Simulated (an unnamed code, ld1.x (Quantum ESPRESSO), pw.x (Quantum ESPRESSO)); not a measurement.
## Rb: does the PAW potential hold in the solid?

rubidium (Rb), PAW, made with ld1.x (Quantum ESPRESSO) 7.5 (PBE, scalar-relativistic). Core [Ar] 3d10, reference 4s2 4p6 4d0 5s0.5 5p0 (charge +0.5). Waves: 4s (bound): rcut 1.90, rcutus 2.15 bohr; 5s (bound): rcut 1.90, rcutus 2.15 bohr; 4p (bound): rcut 2.50, rcutus 2.90 bohr; 5p (bound, empty): rcut 2.50, rcutus 2.90 bohr; 4d (bound, empty): rcut 3.10, rcutus 3.80 bohr; 4d channel at 0.6 Ry: rcut 3.10, rcutus 3.80 bohr. Local part: all-electron potential smoothed inside 2.25 bohr (lloc = -1). Core correction: Bessel-smoothed model core inside 1.00 bohr. Augmentation charge: BESSEL, radius 2.20 bohr.

Atomic tests: configuration tests: test run stopped at test 4 of 7 (negative rho); lowest eigenvalue of the overlap operator: -1.95 (p channel); it is negative, so in a basis up to 400 Ry S is not positive definite.

Crystal test: diamond Rb in pw.x 7.5, no spin, 8³ k-points, Fermi–Dirac smearing 0.01 Ry, cutoffs 40/320 Ry. The lattice is a test structure that the element need not adopt, and mesh and smearing are coarse.

pw.x input:

```
&control
  calculation='scf', prefix='x', pseudo_dir='./', outdir='./tmp', tstress=.true., disk_io='none'
/
&system
  ibrav=0, nat=2, ntyp=1, ecutwfc=40, ecutrho=320, nbnd=17,
  occupations='smearing', smearing='fd', degauss=0.01
/
&electrons
  conv_thr=1e-09, mixing_beta=0.4, electron_maxstep=70
/
ATOMIC_SPECIES
Rb 1.0 Rb.UPF
CELL_PARAMETERS angstrom
  0.00000000 5.21356174 5.21356174
  5.21356174 0.00000000 5.21356174
  5.21356174 5.21356174 0.00000000
ATOMIC_POSITIONS crystal
Rb 0.0000 0.0000 0.0000
Rb 0.2500 0.2500 0.2500
K_POINTS automatic
8 8 8 0 0 0
```

```bash
pw.x < Rb.scf.in > Rb.scf.out
```

Question: How does the run end?

Answer: Failed (cdiaghg: S matrix not positive definite). The atomic test gives a lowest overlap eigenvalue of -1.95 in the p channel. The ghost test of this file was not conclusive. Its overlap operator is not positive definite. Atomic configuration tests: test run stopped at test 4 of 7 (negative rho). The logarithmic derivative shows an extra or strongly shifted pseudo pole above the reference energy (s near 0.27 Ry, d near -0.01 Ry). The log shows:

```
Message from routine setup:
     using ibrav=0 with symmetry is DISCOURAGED, use correct ibrav instead
     lattice parameter (alat)  =      13.9331  a.u.
     unit-cell volume          =    1912.6265 (a.u.)^3
     number of electrons       =        18.00
     number of Kohn-Sham states=           17
     kinetic-energy cutoff     =      40.0000  Ry
     charge density cutoff     =     320.0000  Ry
     scf convergence threshold =      1.0E-09
     Exchange-correlation= SLA  PW   PBX  PBC
     number of k points=    29  Fermi-Dirac smearing, width (Ry)=  0.0100
     iteration #  1     ecut=    40.00 Ry     beta= 0.40
     total energy              =    -479.82198328 Ry
     estimated scf accuracy    <       0.35205693 Ry
     iteration #  2     ecut=    40.00 Ry     beta= 0.40
     total energy              =    -479.79817721 Ry
     estimated scf accuracy    <       0.07588085 Ry
     iteration #  3     ecut=    40.00 Ry     beta= 0.40
     Error in routine cdiaghg (62):
     S matrix not positive definite
```
